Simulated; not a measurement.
# Zone-centre phonons of Zr₂ZnCd: input and output

Theory: DFT PBE, scalar-relativistic, plane waves, PAW.

It can be run as:
```bash
dft run input.yaml --threads 1 --pin off --backend cpu --events-out ev --progress --plain --runs-dir out  # memory cap (--max-ram) not shown
```

Input (bare energies are in eV):
```yaml
crystal:
  lattice:
    - [3.1150115308, 0.0, 0.0]
    - [0.0, 3.1150115308, 0.0]
    - [0.0, 0.0, 8.3086779709]
  atoms:
    - { symbol: Zr, position: [0.5, 0.5, 0.2703078061] }
    - { symbol: Zr, position: [0.5, 0.5, 0.7296921939] }
    - { symbol: Zn, position: [0.0, 0.0, 0.5] }
    - { symbol: Cd, position: [0.0, 0.0, 0.0] }
basis:
  ecutwfc: 420
kpoints:
  mp_grid: { grid: [12, 12, 6] }
hamiltonian:
  xc: pbe
scf:
  occupations: { method: fermi_dirac, width: 0.15 }
output:
  eigenvalues: true
phonons:
  method: dfpt
  eigenvectors: true
```

The end of the output:
```
--- Phonons (Γ-DFPT): 6 representative perturbations + reference, on 196 of 864 k-points (Σ response iterations 18) ---
  k mesh reduced under 4 symmetry operations, with k and −k counted as one. Each operation leaves every solved displacement unchanged or reverses it
  ASR residual: 8.079e-4 → 0.000e0 eV/Å²; symmetrization residual: 2.326e-5 eV/Å²
  ASR residual per site (eV/Å²): 8.08e-4 8.08e-4 2.99e-5 1.78e-4
  Γ frequencies (cm⁻¹): 0.00 0.00 0.00 98.61 98.61 108.69 108.69 138.64 139.37 153.95 153.95 185.99
  non-analytic LO–TO correction: not included (Born effective charges unavailable; polar crystals: no LO–TO splitting at Γ)
```

The cell was built by swapping an element in a database structure (itself possibly hypothetical) and relaxing; it need not be the stable form of this composition. In a metal, frequencies and elastic constants depend on the k mesh and the smearing, soft modes and shear constants most.

Run time: the PBE phonon run behind this took 4.2 min of wall time on one thread (processor not recorded). The program was a development build.
